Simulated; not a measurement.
The calculation used DFT PBE, scalar-relativistic, plane waves, PAW. Settings: cutoff 420 eV, Γ-centred meshes spaced at most about 0.3 Å⁻¹ (2π included), Gaussian smearing. No spin polarisation.

Each guess is relaxed in cell and atoms at zero pressure, on a coarse mesh first where it starts far from rest and then on a converged one. The steps can't lower the symmetry of the start, but it can rise. Energies are static (0 K, no zero-point motion).

Two unrelaxed guesses for LaLu3O6:

A.

```
La Lu O
1.0
     3.86894    0.00000    0.00000
    -1.93447    3.35060    0.00000
     0.00000    0.00000   12.03159
La Lu O
1 3 6
Direct
  0.33333 0.66667 0.12312
  0.66667 0.33333 0.37688
  0.66667 0.33333 0.87688
  0.33333 0.66667 0.62312
  0.66667 0.33333 0.17705
  0.66667 0.33333 0.67705
  0.33333 0.66667 0.32295
  0.33333 0.66667 0.82295
  0.00000 0.00000 0.00000
  0.00000 0.00000 0.50000
```

B.

```
La Lu O
1.0
     3.86699    0.00000    0.00000
     0.00000    6.02187    0.00000
     0.00000    0.00000    6.69781
La Lu O
1 3 6
Direct
  0.50000 0.75000 0.83333
  0.50000 0.25000 0.16667
  0.00000 0.25000 0.66667
  0.00000 0.75000 0.33333
  0.12500 0.00000 0.12500
  0.62500 0.00000 0.62500
  0.62500 0.00000 0.37500
  0.12500 0.00000 0.87500
  0.75000 0.00000 0.00000
  0.25000 0.00000 0.50000
```

Question: Which guess leads to the lower structure, and by how much?

Answer: A ends lower, by 49 meV/atom. A: P3m1 at 15.6 Å³/atom → P3m1 at 13.9 Å³/atom; B: P1 at 15.6 Å³/atom → Pm at 15.5 Å³/atom. Counting O atoms around La and Lu (those within 1.25 times the shortest such distance or 1.15 times the sum of covalent radii, 1.27 where that leaves under three; a plus sign parts nearer from farther groups; a slash parts the counts of unlike sites), the end of A has La 3+4, Lu 4+3/7 and the end of B has La 2+3, Lu 4+1/6. End of A. Conventional cell: a = 3.690 Å, c = 11.819 Å. Around La lie 3 O at 2.30 Å, 4 O at 2.61–2.62 Å, 1 O at 3.54 Å, 6 La at 3.69 Å and 6 Lu at 3.72–3.77 Å; Lu on its first site has 4 O at 2.18–2.25 Å, 3 O at 2.61 Å, 1 O at 3.47 Å, 9 Lu at 3.55–3.69 Å and 3 La at 3.77 Å; O on its first site has 1 Lu at 2.25 Å, 3 La at 2.30 Å, 3 O at 2.77 Å and 3 O at 3.18 Å; 7 more sites not described. End of B. Conventional cell: a = 4.135 Å, b = 3.708 Å, c = 10.131 Å, β = 90.6°. Around La lie 2 O at 2.22 Å, 3 O at 2.44–2.57 Å, 1 O at 3.42 Å, 2 La at 3.71 Å, 4 O at 3.83–3.89 Å and 8 Lu at 3.86–3.95 Å; Lu on its first site is surrounded by 4 O at 2.09–2.21 Å, 1 O at 2.62 Å, 1 O at 3.41 Å, 2 O at 3.64 Å, 6 Lu at 3.69–3.83 Å and 4 La at 3.86 Å; around O on its first site lie 3 Lu at 2.21–2.26 Å and 1 Lu at 2.62 Å; 7 more sites not described.

Ends held by symmetry can be saddle points.
